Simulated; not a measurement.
Input and command of a calculation (plane waves; scalar-relativistic PAW potentials unless the input names others):

```yaml
crystal:
  lattice:
    - [3.7838286052, 2.1845944638, 3.9667877591]
    - [-3.7838286052, 2.1845944638, 3.9667877591]
    - [0.0, -4.3691889276, 3.9667877591]
  atoms:
    - { symbol: K, position: [0.5, 0.2053347496, 0.7946652504] }
    - { symbol: K, position: [0.7946652504, 0.5, 0.2053347496] }
    - { symbol: K, position: [0.2053347496, 0.7946652504, 0.5] }
    - { symbol: S, position: [0.3063326512, 0.3063326512, 0.3063326512] }
    - { symbol: S, position: [0.6936673488, 0.6936673488, 0.6936673488] }
basis:
  ecutwfc: 420
kpoints:
  mp_grid: { grid: [6, 6, 6] }
hamiltonian:
  xc: pbe
scf:
  occupations: { method: fermi_dirac, width: 0.3 }
  n_extra_bands: 0
  max_iter: 60
output:
  forces: true
  eigenvalues: true
  stress: true
relax:
  adjacent_minimum: "off"
  f_tol: 0.01
  max_steps: 80
  cell: { stress_tol: 0.05 }
```

```bash
dft run input.yaml --threads 1 --pin off --max-ram 2560MiB --backend cpu --events-out ev --progress --plain --runs-dir out
```

Task: What is wrong with this input?

Result: The program refuses it, because of too few bands (scf.n_extra_bands: not typed → 0). Also changed, but not at fault: scf.occupations: {"method": "gaussian", "width": 0.1} → {"method": "fermi_dirac", "width": 0.3}. With the sound run's settings it is accepted.

Abridged log:
```
Error: inconsistent input (scf.n_extra_bands, scf.occupations.method): n_bands = 20 leaves no empty band above the 20 bands per channel that the deck's 39 electrons occupy, and the occupations search for the Fermi level (a smearing at a finite width, or tetrahedra): a level found among occupied bands alone can fill a metal as an insulator; raise scf.n_extra_bands until at least 21 bands are solved (omitted, it auto-derives to 28) (see scf.n_extra_bands in the input reference)
```